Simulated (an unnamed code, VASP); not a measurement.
**TePt in VASP and in the unnamed code**

The input INCAR:

```
SYSTEM = TePt
ALGO     = Normal         ! electronic algorithm
EDIFF    = 1E-7           ! SCF threshold, eV
ENCUT    = 520            ! plane-wave cutoff, eV
GGA      = PE             ! functional
ISIF     = 2              ! what is computed and relaxed
ISMEAR   = -1             ! smearing method
LASPH    = .True.         ! aspherical terms in the spheres
LCHARG   = .False.        ! write CHGCAR
LREAL    = .False.        ! projectors in reciprocal space
LWAVE    = .False.        ! write WAVECAR
NBANDS   = 15             ! bands
NELM     = 100            ! most SCF steps
PREC     = Accurate       ! precision mode
SIGMA    = 0.05           ! smearing width, eV
```

KPOINTS

```
k-points
0
Gamma
  8 8 7
  0 0 0
```

Contents of POSCAR:

```
TePt
1.0
    3.8741414444      0.0000000000      0.0000000000
   -1.9370707271      3.3551049136      0.0000000000
    0.0000000000      0.0000000000      3.7809701100
Pt Te
1 1
Direct
    0.0000000000      0.0000000000      0.0000000000
    0.6666666667      0.3333333333      0.5000000000
```

File input.yaml:

```yaml
crystal:
  lattice:
    - [3.8741414444, 0.0, 0.0]
    - [-1.9370707271, 3.3551049136, 0.0]
    - [0.0, 0.0, 3.78097011]
  atoms:
    - { symbol: Pt, position: [0.0, 0.0, 0.0] }
    - { symbol: Te, position: [0.6666666667, 0.3333333333, 0.5] }
hamiltonian:
  xc: pbe
  pseudopotentials: { kind: paw }
kpoints:
  mp_grid: { grid: [8, 8, 7] }
scf:
  occupations: { method: fermi_dirac, width: 0.05 }
output:
  forces: true
  stress: true
  eigenvalues: true
  write_density: true
  write_potential: true
  elf: true
  volumetric_format: npy
```

Change from the starting cell: volume scaled by 0.94.

Alike in both runs: task single point; functional PBE; k mesh 8 × 8 × 7; occupations fermi-dirac, width 0.05 eV; no spin polarisation.

```csv
,VASP,unnamed code
version,VASP 6.6.1,unnamed code
potentials or method,"VASP PAW PBE potentials, release 64 (Pt, Te)",unnamed-code PAW
plane-wave cutoff (eV),520,420
valence electrons in the cell,16,34
```

The unnamed code gave:

| Item | Value |
| --- | --- |
| gap on the k mesh at the Fermi level (eV) | none |
| pressure (GPa) | -8.3 |
| largest component of the traceless stress (GPa) | 2.94 |

**Question.** What did VASP give for the same quantities?

**Answer.** gap on the k mesh at the Fermi level (eV): none; pressure (GPa): -8.5; largest component of the traceless stress (GPa): 2.98.

A gap of «none» marks a metal or a gap that the smearing closes. With one functional, cell and mesh, what is left measures potentials, basis and numerics. The two sets of potentials don't hold the same shells in valence.

Spin-orbit coupling is left out, which matters for the levels of Pt, Te.

Cost of the runs:

- unnamed code: 3.1 s of wall time on 1 thread of an Intel Xeon at 2.3 GHz, started by `dft run input.yaml --threads 1 --pin off --max-ram 3584MiB --backend cpu --events-out ev --progress --plain --runs-dir out`.

Each run was timed once on a shared host, so it is rough. A time includes anything else that the run computed. The unnamed code was a development build. These times show the scale of the cost.
